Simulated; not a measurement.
Theory: DFT PBE, scalar-relativistic, plane waves, PAW. Several structures of Zr2GeCl4 from a search were relaxed, and the powder pattern of one of them was computed from 10° to 70° in 2θ (λ = 1.5406 Å).

Cu Kα1 powder pattern (kinematic, no thermal factors).
```csv
2θ (°),relative intensity
11.82,3
12.60,100
12.85,3
20.86,3
21.32,4
22.64,1
23.78,3
25.36,3
26.75,1
29.34,2
29.67,3
29.78,4
31.73,4
32.25,10
32.66,1
33.47,8
34.17,13
34.46,12
35.32,18
36.00,5
36.09,8
37.19,2
37.56,6
38.45,6
39.24,8
41.97,6
42.38,3
42.46,2
42.70,8
43.35,2
43.60,4
44.30,8
44.54,5
45.41,3
48.13,1
48.19,3
50.90,3
51.74,3
51.89,2
52.08,5
52.38,2
53.76,1
54.22,2
54.57,1
55.12,5
56.78,4
56.85,1
59.30,2
61.05,1
61.98,2
61.99,2
62.05,3
65.31,2
65.90,1
66.04,2
67.61,2
69.13,1
69.20,2
69.73,3
```

Task: Which structure gives it?
A.

```
Zr Ge Cl
1.0
     7.84989    0.00000    0.00000
     0.00000    3.32991    0.00000
    -3.74742    0.00000    7.47879
Zr Ge Cl
2 1 4
Direct
  0.61126 0.50000 0.08250
  0.63290 0.00000 0.46863
  0.65162 0.00000 0.83092
  0.37748 0.50000 0.45456
  0.89672 0.50000 0.65416
  0.37840 0.00000 0.10968
  0.85499 0.00000 0.30014
```

B.

```
Zr Ge Cl
1.0
     3.33336    0.00000    0.00000
    -1.66668    2.88678    0.00000
     0.00000    0.00000   19.63584
Zr Ge Cl
2 1 4
Direct
  0.00000 0.00000 0.31374
  0.66667 0.33333 0.69935
  0.00000 0.00000 0.00473
  0.00000 0.00000 0.61038
  0.66667 0.33333 0.40270
  0.66667 0.33333 0.22496
  0.00000 0.00000 0.78814
```

C.

```
Zr Ge Cl
1.0
     3.34694    0.00000    0.00000
    -1.67347    2.89854    0.00000
     0.00000    0.00000   17.35336
Zr Ge Cl
2 1 4
Direct
  0.66667 0.33333 0.72106
  0.33333 0.66667 0.27894
  0.00000 0.00000 0.00000
  0.66667 0.33333 0.85901
  0.33333 0.66667 0.14098
  0.66667 0.33333 0.38273
  0.33333 0.66667 0.61727
```

Result: A. Its strongest line, at 2θ = 12.60°, has d = λ/(2 sin θ) = 7.018 Å and is the (1 0 0) reflection of the conventional Pm cell with a = 7.850 Å, b = 3.330 Å, c = 8.365 Å, β = 116.6°. The others have their strongest lines at 13.5° (P3m1); 31.3° (P-3m1). In energy it lies 31 meV/atom above the lowest of those shown.

These are computed cells and needn't be stable.

Run times: 3 of the runs behind this (PBE cell relaxation; inputs of 7 atoms) took 2.8 to 18 min of wall time each, on one thread of Arm Neoverse V1. Launch command: `dft run input.yaml --threads 1 --pin off --max-ram 2560MiB --backend cpu --events-out ev --progress --plain --runs-dir out`. The hosts were shared, and the program was a development build.
